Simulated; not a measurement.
input.yaml

```yaml
crystal:
  lattice:
    - [-1.686945896, 1.3870403934, 1.2367302519]
    - [1.3870403934, -1.686945896, 1.2367302519]
    - [3.1316984304, 3.1316984304, -1.7860077291]
  atoms:
    - { symbol: Co, position: [0.9584519035, 0.0415480965, 1.0], spin: 1.722 }
    - { symbol: Co, position: [0.7915480965, 0.2084519035, 0.5], spin: 1.722 }
hamiltonian:
  xc: revpbe
  pseudopotentials:
    kind: paw
    paw:
      Co: "pseudopotentials/Co.paw"
basis:
  ecutwfc: 420
  fft_grid_basis: typed
kpoints:
  mp_grid: { grid: [27, 27, 13], shift: [0, 0, 0] }
magnetization:
  spin_polarized: true
scf:
  occupations: { method: fermi_dirac, width: 0.05 }
output:
  write_density: true
  write_potential: true
  elf: true
  volumetric_format: npy
```

Terminal output

```
Engine: dft, x86_64-unknown-linux-gnu
Pseudopotentials: kind: paw
Pseudopotential: Co, paw, valence charge 17, recommended cutoff 420 eV (normal) 
Functional definition: revPBE
  parameter kappa = 1.245
  parameter beta = 0.06672455060314922
  exchange = pbe_x(kappa = kappa, mu = beta*pi^2/3)
  correlation = pbe_c(beta = beta)
Crystal: 2 atoms, lattice volume = 22.165 Å³
Basis set: ecut = 420 eV, 415 PW (Γ)
Bands: 23, of which v1, the nominal top of the filled ones, is band 17 counted from 1 (16 counted from 0)
Symmetry: 4 space group operations
Space group: C2/c (ITA 15), of the structure as read, at distance tolerance 2.8e-5 Å
Magnetic group: BNS 15.85 (UNI 92), of the structure as read, at distance tolerance 2.8e-5 Å
k-points: 2464 of 9477
Non-local potential: Co, projectors of the file, l = 0: 3, l = 1: 2, l = 2: 3, l = 3: 1
PAW form: soft (Blöchl's): semilocal exchange-correlation on the pseudo side does not see the compensation charge
PAW frozen core: Co, regenerated for the run's functional, and the local potential with it (the file was generated under x = pbe(κ = 0.804, μ = 0.2195149727645171), c = pbe(β = 0.06672455060314922))
PAW one-centre angular grid: Co, 590 points (default); XC on 64 Gauss nodes
Initial density: superposition of atomic densities (chi_scale 0.1, normalization cell)
Starting moments: Σ|m| = 3.444 μB on 2 of 2 sites
Initial wavefunctions: pseudopotential atomic-orbital guess
Functional: x = revpbe(κ = 1.245, μ = 0.2195149727645171), c = pbe(β = 0.06672455060314922)
SCF iter   1: F=—  HF=-10258.620592 eV  |F-HF|=—  |Δ(HF+E_count)|=         —  Δρ=1.09e-1 (↑1.71e-2 ↓1.09e-1)  dr2=2.04e0  dr2_m=4.42e-1  M=3.464 μB ∫|m|=3.618 μB  β_m=0.30  ethr=3.10e-3  ⟨swp⟩=5.5  Hψ=425835  notcnv=0
Mixer restart at iter 1: flushing history
SCF iter   2: F=—  HF=-10258.022414 eV  |F-HF|=—  |Δ(HF+E_count)|=   5.98e-1  Δρ=5.22e-2 (↑2.92e-2 ↓5.22e-2)  dr2=1.37e-1  dr2_m=3.24e-1  M=3.482 μB ∫|m|=3.688 μB  β_m=0.40  ethr=3.10e-3  ⟨swp⟩=2.3  Hψ=200348  notcnv=0  defer=2511
SCF iter   3: F=—  HF=-10258.706611 eV  |F-HF|=—  |Δ(HF+E_count)|=   6.84e-1  Δρ=1.94e-2 (↑1.94e-2 ↓1.66e-2)  dr2=3.59e-3  dr2_m=6.39e-2  M=3.404 μB ∫|m|=3.676 μB  β_m=0.53  ethr=4.03e-4  ⟨swp⟩=2.5  Hψ=179800  notcnv=0  defer=2510
SCF iter   4: F=—  HF=-10259.183544 eV  |F-HF|=—  |Δ(HF+E_count)|=   4.77e-1  Δρ=1.17e-2 (↑1.17e-2 ↓8.83e-3)  dr2=5.41e-2  dr2_m=1.32e-3  M=3.315 μB ∫|m|=3.647 μB  β_m=0.77  ethr=1.05e-5  ⟨swp⟩=2.1  Hψ=228772  notcnv=0  defer=2377
SCF iter   5: F=—  HF=-10259.274547 eV  |F-HF|=—  |Δ(HF+E_count)|=   9.10e-2  Δρ=2.12e-3 (↑1.69e-3 ↓2.12e-3)  dr2=5.93e-5  dr2_m=6.85e-4  M=3.263 μB ∫|m|=3.620 μB  β_m=0.88  ethr=1.05e-5  ⟨swp⟩=2.1  Hψ=232347  notcnv=0  defer=2067
SCF iter   6: F=—  HF=-10259.276818 eV  |F-HF|=—  |Δ(HF+E_count)|=   2.27e-3  Δρ=8.40e-4 (↑8.40e-4 ↓6.01e-4)  dr2=2.19e-4  dr2_m=4.11e-6  M=3.256 μB ∫|m|=3.625 μB  β_m=0.85  ethr=1.74e-7  ⟨swp⟩=2.5  Hψ=229122  notcnv=0  defer=1733
SCF iter   7: F=—  HF=-10259.276779 eV  |F-HF|=—  |Δ(HF+E_count)|=   3.89e-5  Δρ=2.31e-4 (↑9.85e-5 ↓2.31e-4)  dr2=1.24e-5  dr2_m=2.08e-6  M=3.256 μB ∫|m|=3.626 μB  β_m=0.92  ethr=1.74e-7  ⟨swp⟩=2.0  Hψ=198219  notcnv=0  defer=1716
SCF iter   8: F=—  HF=-10259.276786 eV  |F-HF|=—  |Δ(HF+E_count)|=   6.63e-6  Δρ=5.23e-5 (↑5.23e-5 ↓3.17e-5)  dr2=9.91e-7  dr2_m=3.33e-8  M=3.256 μB ∫|m|=3.626 μB  β_m=0.87  ethr=3.64e-8  ⟨swp⟩=2.1  Hψ=149063  notcnv=0  defer=1716
SCF iter   9: F=—  HF=-10259.276786 eV  |F-HF|=—  |Δ(HF+E_count)|=   1.93e-7  Δρ=1.94e-5 (↑4.68e-6 ↓1.94e-5)  dr2=3.04e-8  dr2_m=2.85e-8  M=3.256 μB ∫|m|=3.626 μB  β_m=0.93  ethr=2.91e-9  ⟨swp⟩=2.1  Hψ=160002  notcnv=0  defer=1716
SCF iter  10: F=-10259.276786 eV  HF=-10259.276786 eV  |F-HF|=1.89e-8  |Δ(HF+E_count)|=   7.36e-9  Δρ=1.08e-5 (↑3.31e-6 ↓1.08e-5)  dr2=2.55e-8  dr2_m=3.18e-9  M=3.256 μB ∫|m|=3.626 μB  ethr=8.93e-11  ⟨swp⟩=2.4  Hψ=312628  notcnv=0
SCF 1 converged in 10 iterations: F = -10259.276786 eV  dr2 = 2.55e-8
SCF converged after 10 iterations
Magnetization: 3.2558 μB (18.6279 up, 15.3721 down)
Absolute magnetization: 3.6273 μB (∫|ρ↑−ρ↓|, with the PAW one-centre terms)
Spin contamination: 0.0648 ħ² per cell (⟨S²⟩ above its minimum at these occupations)
Per-site moments (μB) at R_I (Å): [(1.712540846081152, 1.0291483599594085), (1.712540846081152, 1.0291483599594085)]
Free energy (F): -10259.276786 eV
Harris-Foulkes:  -10259.276786 eV  (|F-HF|=1.89e-8)
Internal energy: -10259.262071 eV  (E = F + TS)
E sigma→0 (E₀):  -10259.269429 eV
Entropy (-TS):   -0.014715 eV (-7.357 meV/atom)
Fermi energy:    18.336087 eV
--- Per-component energies (eV) ---
  E_band       = -500.824647
  E_kinetic    = 905.777981
  E_local      = -5724.992595  (includes V_loc(G=0)·N_el)
  E_nonlocal   = 907.452109
  E_hartree    = 2398.452532
  E_xc         = -317.831793
  E_vxc        = -409.648575  (∫ρ·V_xc dr)
  E_paw        = -3037.251272  (= ΣΔE_a)
  E_vpaw       = -976.334573  (= ΣTr[D̂ρ^β])
  E_aug_tail   = 0.000182  (compensation charges beyond the density's cutoff)
  E_ewald      = -5390.803308
  E_core_change = -0.065908  (= ΣΔE_core)
  E_smearing   = -0.014715  (= −TS)
  E_closure    = 0.000000  (closes the sum)
  Σ components = -10259.276786   (vs F -10259.276786, Δ=0.00e0)
--- Band table (eV; the first three rows and the last of 4928) ---
  k-point 0 ↑: bands = ["-77.8582", "-77.8068", "-41.1933", "-40.9328", "-40.9327", "-40.8900", "-40.8886", "-40.8885", "9.4434", "13.2341", "15.7053", "15.7292", "15.7311", "16.0320", "16.0320", "16.3672", "16.3695", "17.4342", "17.4378", "18.1575", "24.4244", "39.9222", "42.1849"]
  k-point 1 ↑: bands = ["-77.8574", "-77.8075", "-41.1889", "-40.9321", "-40.9320", "-40.8945", "-40.8893", "-40.8891", "9.5024", "13.2222", "15.6901", "15.7118", "15.7136", "16.0159", "16.0159", "16.4052", "16.4076", "17.4315", "17.4350", "17.9047", "24.7933", "39.9053", "42.2382"]
  k-point 2 ↑: bands = ["-77.8552", "-77.8097", "-41.1761", "-40.9302", "-40.9302", "-40.9076", "-40.8912", "-40.8910", "9.6777", "13.1761", "15.6467", "15.6732", "15.6749", "15.9707", "15.9708", "16.5044", "16.5067", "17.3007", "17.4210", "17.4241", "25.7543", "39.8227", "41.3972"]
  k-point 2463 ↓: bands = ["-75.7003", "-75.6981", "-39.1330", "-39.1255", "-38.9103", "-38.9095", "-38.9002", "-38.8986", "14.3593", "14.4750", "15.9658", "16.0557", "18.1771", "18.2936", "18.4519", "18.7358", "19.6115", "19.6277", "20.1531", "20.7016", "26.2829", "26.4008", "36.0084"]
```

Timing: the run behind this (2 atoms in its input) needed 85 s on 2 threads (processor not recorded). The program was a development build.
